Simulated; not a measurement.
# Polymorphs of Ga4As3N

All numbers below come from an electronic-structure code, DFT PBE, scalar-relativistic, plane waves, PAW. All cells share a 420 eV cutoff and Γ-centred k meshes spaced at most about 0.3 Å⁻¹ (about 0.25 or finer for metals, 2π included). No spin polarisation.

Formation energies are uncorrected and refer to the elements' standard structures at the same level (N₂ as a molecule).

All energies are static (0 K, no zero-point motion). The comparison covers the computed candidates alone. The reference form of As is held partly by dispersion forces, which this level lacks.

Invented guesses were relaxed alike, and ends that match in structure were merged. ΔE counts from the first row. Coordination counts As or N atoms around Ga (for each partner element, those within 1.25 times its shortest distance or 1.15 times the sum of covalent radii, where it is the nearest in units of that sum or under 1.3; a plus sign parts groups by distance over the sum of covalent radii; a slash parts the counts of unlike sites). The ends were matched against large subsets of the Crystallography Open Database and the Materials Project, so a missing match doesn't prove that a structure is unreported.

```json
{"#": "1", "reached from": "As and N ordered on rock salt sites", "type and space group": "I4/mmm (No. 139)", "atoms": "8", "Å³/atom": "17.6", "coordination": "Ga 4/5", "ΔE (meV/atom)": "0", "gap on mesh (eV)": "0.00", "in databases": "no match"}
{"#": "2", "reached from": "As and N ordered on rock salt sites", "type and space group": "P4/mmm (No. 123)", "atoms": "8", "Å³/atom": "18.1", "coordination": "Ga 2/5/6", "ΔE (meV/atom)": "29", "gap on mesh (eV)": "0.00", "in databases": "no match"}
{"#": "3", "reached from": "As and N ordered on rock salt sites", "type and space group": "Cmmm (No. 65)", "atoms": "8", "Å³/atom": "17.5", "coordination": "Ga 5/4+2", "ΔE (meV/atom)": "69", "gap on mesh (eV)": "0.00", "in databases": "no match"}
{"#": "4", "reached from": "As and N ordered on rock salt sites", "type and space group": "Pm-3m (No. 221)", "atoms": "8", "Å³/atom": "17.5", "coordination": "Ga 4/6", "ΔE (meV/atom)": "189", "gap on mesh (eV)": "0.00", "in databases": "no match"}
```

The lowest: Space group I4/mmm (No. 139), tetragonal, a = 5.021 Å, c = 11.186 Å. Around Ga on a site of symmetry mmm lie 2 As at 2.51 Å, 2 N at 2.51 Å and 2 As at 2.80 Å; Ga on a site of symmetry 4mm has 1 N at 1.97 Å and 4 As at 2.64 Å; As on a site of symmetry -4m2 has 6 Ga at 2.64–2.80 Å; around As on a site of symmetry 4/mmm lie 4 Ga at 2.51 Å; N is surrounded by 2 Ga at 1.97 Å and 4 Ga at 2.51 Å. Its energy over the elements is +0.13 eV/atom. The separate elements lie lower, so it is unstable against them. An observed structure of this formula, if there is one, may be missing.

```cif
data_structure
_symmetry_space_group_name_H-M 'I4/mmm'
_symmetry_Int_Tables_number 139
_cell_length_a 5.0212
_cell_length_b 5.0212
_cell_length_c 11.1856
_cell_angle_alpha 90.000
_cell_angle_beta 90.000
_cell_angle_gamma 90.000
_cell_volume 282.02
loop_
_atom_site_label
_atom_site_type_symbol
_atom_site_symmetry_multiplicity
_atom_site_Wyckoff_symbol
_atom_site_fract_x
_atom_site_fract_y
_atom_site_fract_z
_atom_site_occupancy
Ga1 Ga 4 c 0.50000 0.00000 0.00000 1
Ga2 Ga 4 e 0.50000 0.50000 0.32395 1
As1 As 4 d 0.50000 0.00000 0.25000 1
As2 As 2 b 0.50000 0.50000 0.00000 1
N1 N 2 a 0.00000 0.00000 0.00000 1
```

The second: Space group P4/mmm (No. 123), tetragonal, a = 3.653 Å, c = 10.859 Å. Around Ga on a site of symmetry 4mm lie 1 N at 1.95 Å and 4 As at 2.65 Å; around Ga on a site of symmetry 4/mmm lie 4 As at 2.58 Å and 2 As at 2.90 Å; around As on a site of symmetry 4mm lie 5 Ga at 2.53–2.65 Å and 1 Ga at 2.90 Å; around N lie 2 Ga at 1.95 Å and 4 Ga at 2.58 Å; 2 more sites not described. The shortest distance is 1.97 Å (Ga–N) in the first and 1.95 Å (Ga–N) in the second. Cells relaxed within their symmetry can be saddle points. Some types were kept out of the candidates beforehand, so the set may lack a known form.
